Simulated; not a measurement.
Level of theory: DFT PBE, scalar-relativistic, plane waves, PAW. All cells share a 420 eV cutoff and Γ-centred k meshes spaced at most about 0.3 Å⁻¹ (about 0.25 or finer for metals, 2π included). No spin polarisation.

Each guess is relaxed in cell and atoms at zero pressure, on a coarse mesh first where it starts far from rest and then on a converged one. The steps can't lower the symmetry of the start, but it can rise. Energies are static (0 K, no zero-point motion).

Two unrelaxed guesses for Ta₃AlN₄:

A.

```yaml
crystal:
  lattice:
    - [6.31551, 0.00000, 0.00000]
    - [-3.15776, 5.46939, 0.00000]
    - [0.00000, 0.00000, 3.09864]
  atoms:
    - { symbol: Ta, position: [0.00000, 0.50000, 0.50000] }
    - { symbol: Ta, position: [0.50000, 0.00000, 0.50000] }
    - { symbol: Ta, position: [0.50000, 0.50000, 0.50000] }
    - { symbol: Al, position: [0.00000, 0.00000, 0.50000] }
    - { symbol: N, position: [0.83333, 0.66667, 0.00000] }
    - { symbol: N, position: [0.83333, 0.16667, 0.00000] }
    - { symbol: N, position: [0.33333, 0.66667, 0.00000] }
    - { symbol: N, position: [0.33333, 0.16667, 0.00000] }
```

B.

```yaml
crystal:
  lattice:
    - [3.35731, 0.00000, 0.00000]
    - [0.00000, 3.35731, 0.00000]
    - [0.00000, 0.00000, 9.49590]
  atoms:
    - { symbol: Ta, position: [0.00000, 0.00000, 0.75000] }
    - { symbol: Ta, position: [0.50000, 0.50000, 0.00000] }
    - { symbol: Ta, position: [0.00000, 0.00000, 0.25000] }
    - { symbol: Al, position: [0.50000, 0.50000, 0.50000] }
    - { symbol: N, position: [0.00000, 0.00000, 0.00000] }
    - { symbol: N, position: [0.50000, 0.50000, 0.25000] }
    - { symbol: N, position: [0.00000, 0.00000, 0.50000] }
    - { symbol: N, position: [0.50000, 0.50000, 0.75000] }
```

Question: Where do they end, and which end is lower?

Answer: B ends lower, by 12 meV/atom. A: P-6m2 at 13.4 Å³/atom → P-6m2 at 10.6 Å³/atom; B: P4/mmm at 13.4 Å³/atom → P4/mmm at 10.4 Å³/atom. Counting N atoms around Al and Ta (those within 1.25 times the shortest such distance or 1.15 times the sum of covalent radii, 1.27 where that leaves under three), the end of A and the end of B both have Ta 6, Al 6. End of A. Conventional cell: a = 5.876 Å, c = 2.839 Å. Around Ta lie 6 N at 2.21–2.23 Å, 6 Ta at 2.84–2.97 Å and 2 Al at 2.94 Å; around Al lie 6 N at 2.20 Å, 2 Al at 2.84 Å and 6 Ta at 2.94 Å; around N on a site of symmetry mm2 lie 2 Al at 2.20 Å and 4 Ta at 2.21 Å; 1 more site not described. End of B. Conventional cell: a = 3.081 Å, c = 8.745 Å. Ta on a site of symmetry 4mm is surrounded by 6 N at 2.14–2.24 Å, 8 Ta at 3.05–3.08 Å and 4 Al at 3.12 Å; Al has 2 N at 2.00 Å, 4 N at 2.18 Å, 4 Al at 3.08 Å and 8 Ta at 3.12 Å; around N on a site of symmetry 4/mmm lie 6 Ta at 2.14–2.18 Å; 3 more sites not described.

Ends held by symmetry can be saddle points. Neither end is the lowest form computed: that has Ta and Al ordered on tungsten carbide sites, space group P-6m2 (No. 187) and lies 132 meV/atom below the better end. The k mesh leaves some 4 meV/atom of noise in the energy of each metallic cell. These runs have no spin–orbit coupling, which can matter for Ta. Some types were kept out of the candidates beforehand, so the set may lack a known form.
